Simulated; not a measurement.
Hf started on a Sr site in rocksalt SrO, 64 atoms, charge +2

All numbers come from an electronic-structure code (PAW, plane waves, no spin–orbit coupling) at the single k point (¼, ¼, ¼) without its symmetry partners. The atoms were relaxed with PBEsol in a fixed cell; other functionals are single points on those atoms unless said otherwise. The valence top and gap of the host come from its small cell on a dense mesh, with the band extrema sought between the mesh points, lined up by the mean potential, PBEsol gap 3.20 eV, HSE06 gap 4.79 eV. The charge correction uses an assumed dielectric constant of 14.5.

Cell: a = 10.245 Å, b = 10.245 Å, c = 10.245 Å, α = 90.00°, β = 90.00°, γ = 90.00°.

Nearest atoms after relaxation, from the placed atom (for vacancies from the middle of the vacant sites): O at 2.16 Å, O at 2.16 Å, O at 2.16 Å, O at 2.16 Å, O at 2.16 Å, O at 2.17 Å.

Chemical potentials μ are those of reference phases of the elements at zero temperature by the same functional (the usual solids, diamond for C, grey Sn, and the molecules H2, N2, O2, F2, Cl2, Br2 and S8).

```
functional  E(defect) − E(host) − Σ nμ + q·E_VBM (eV)  monopole (eV)  alignment (eV)  formation energy at E_F = VBM (eV)  moment (μB)              wall time, shared host
    PBEsol                                      -5.87           0.55            0.43                               -4.89  0 (no spin)  4.4 s on NVIDIA GB200 (relaxation)
     HSE06                                      -8.29           0.55            0.44                               -7.30  0 (no spin)                17 s on NVIDIA GB200
```

Question: How does the monopole term follow by hand for this cubic cell?

Answer: q²·α·e²/(4πε₀)/(2εL) with the Madelung constant α = 2.837 and e²/4πε₀ = 14.40 eV·Å: 4 × 2.837 × 14.40 / (2 × 14.5 × 10.245) = 0.55 eV.

HSE06 one-electron levels near the gap (the ten most localised at most), from the host's valence top, not corrected for the charge's images:

```
level (eV)  spin  filling  atoms sharing it  element of the atom with most weight
     -0.29  both     2.00              14.6                                     O
     -0.27  both     2.00              15.2                                     O
     -0.27  both     2.00              15.2                                     O
     -0.26  both     2.00              16.2                                     O
     -0.24  both     2.00              19.8                                spread
     -0.22  both     2.00              12.1                                     O
     -0.22  both     2.00              12.1                                     O
     -0.18  both     2.00              19.5                                spread
     -0.18  both     2.00              19.5                                spread
```

All elements are taken at their own reference at once; growth conditions shift these energies, within the limits that competing phases set.

One k point and a cell of this size can leave errors of several tenths of an eV in such numbers.
